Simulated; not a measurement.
Theory: DFT PBE, scalar-relativistic, plane waves, PAW. Settings: cutoff 420 eV, Γ-centred meshes spaced at most about 0.3 Å⁻¹, and about 0.25 Å⁻¹ or finer for metals (2π included), Gaussian smearing. No spin polarisation.

These are static total energies at zero pressure.

Two forms of Sn₄P were relaxed alike.

A.

```yaml
crystal:
  lattice:
    - [4.20307, 0.00000, 0.00000]
    - [-2.10154, 3.63997, 0.00000]
    - [0.00000, 0.00000, 18.27513]
  atoms:
    - { symbol: Sn, position: [0.33333, 0.66667, 0.12754] }
    - { symbol: Sn, position: [0.66667, 0.33333, 0.87245] }
    - { symbol: Sn, position: [0.33333, 0.66667, 0.75521] }
    - { symbol: Sn, position: [0.00000, 0.00000, 0.65635] }
    - { symbol: Sn, position: [0.33333, 0.66667, 0.44451] }
    - { symbol: Sn, position: [0.66667, 0.33333, 0.55549] }
    - { symbol: Sn, position: [0.66667, 0.33333, 0.24479] }
    - { symbol: Sn, position: [0.00000, 0.00000, 0.34365] }
    - { symbol: P, position: [0.00000, 0.00000, 0.05967] }
    - { symbol: P, position: [0.00000, 0.00000, 0.94033] }
```

B.

```yaml
crystal:
  lattice:
    - [-2.78639, 2.78639, 4.32504]
    - [2.78639, -2.78639, 4.32504]
    - [2.78639, 2.78639, -4.32504]
  atoms:
    - { symbol: Sn, position: [0.50000, 0.00000, 0.50000] }
    - { symbol: Sn, position: [0.00000, 0.50000, 0.50000] }
    - { symbol: Sn, position: [0.31009, 0.31009, 0.00000] }
    - { symbol: Sn, position: [0.68991, 0.68991, 0.00000] }
    - { symbol: P, position: [0.00000, 0.00000, 0.00000] }
```

Question: Which is lower in energy, and by how much?

Answer: A is lower, by 67 meV/atom. A has space group P-3m1 (No. 164), 28.0 Å³/atom and no gap on its mesh; B has space group I4/mmm (No. 139), 26.9 Å³/atom and no gap. Counting Sn atoms around P (those within 1.25 times the shortest such distance or 1.15 times the sum of covalent radii), A has P 3 and B has P 6. A holds P–P pairs (shortest 2.18 Å); in B the shortest P–P distance is 5.57 Å. The lower one is the more open, so pressure narrows the difference. Even the lower one lies +0.06 eV/atom against the reference forms of the elements (uncorrected), so neither is stable at this level. In A, Sn on its first site has 3 P at 2.73 Å and 3 Sn at 3.24 Å; around Sn on its second site lie 3 Sn at 3.03 Å and 3 Sn at 3.24 Å; P has 1 P at 2.18 Å and 3 Sn at 2.73 Å; 2 more sites not described. In B, Sn on a site of symmetry mmm is surrounded by 2 P at 2.79 Å and 4 Sn at 3.23 Å; Sn on a site of symmetry 4mm is surrounded by 1 P at 2.68 Å and 5 Sn at 3.23–3.29 Å; P has 6 Sn at 2.68–2.79 Å. Both come from invented guesses. The lowest form computed isn't among them: it has space group P-3m1 (No. 164), 26.9 Å³/atom and lies 12 meV/atom below the best shown.

Cells relaxed within their symmetry can be saddle points. Some types were kept out of the candidates beforehand, so the set may lack a known form.
